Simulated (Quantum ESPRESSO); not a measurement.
**TePt: equation of state with PBE**

TePt:

```xyz
2
Lattice="3.9549 0.0000 0.0000 -1.9774 3.4250 0.0000 0.0000 0.0000 3.8598" Properties=species:S:1:pos:R:3 pbc="T T T"
Pt    0.0000    0.0000    0.0000
Te    1.9774    1.1417    1.9299
```

Measurements of this composition are mostly on another form, of space group No. 166.

| Property | Result |
| --- | --- |
| Program | Quantum ESPRESSO 7.5 |
| Task | equation of state |
| Functional | PBE |
| Potentials or basis | SSSP 1.3 efficiency PBE |
| Cutoff | 748 eV |
| Density cutoff | 5987 eV |
| k mesh | 8 × 8 × 7 |
| Occupations | fermi-dirac, width 0.05 eV |
| Spin | no spin polarisation |
| Mixing beta | 0.5 |
| Most SCF iterations | 120 |
| SCF threshold | 4e-10 Ry |

* Equilibrium volume: 22.54 Å³/atom (rough: see the caveat)
* Bulk modulus at fixed shape and positions: 114 GPa (rough)

Energy against volume, from the lowest point:
| volume (Å³/atom) | energy (meV/atom) |
| --- | --- |
| 24.573 | 0.00 |
| 25.096 | 27.63 |
| 25.618 | 59.34 |
| 26.141 | 94.52 |
| 26.664 | 132.64 |
| 27.187 | 173.24 |
| 27.710 | 215.92 |

All runs of the series together: 3.4 min on 1 thread of Arm Neoverse V2, on a shared host.

Caveat: the minimum lies near or beyond the end of the volumes run; the cell was scaled at fixed shape and fractional positions, which overstates the stiffness of a crystal with free parameters, most of all of layers and chains. Spin-orbit coupling is left out, which matters for the levels of Pt, Te.
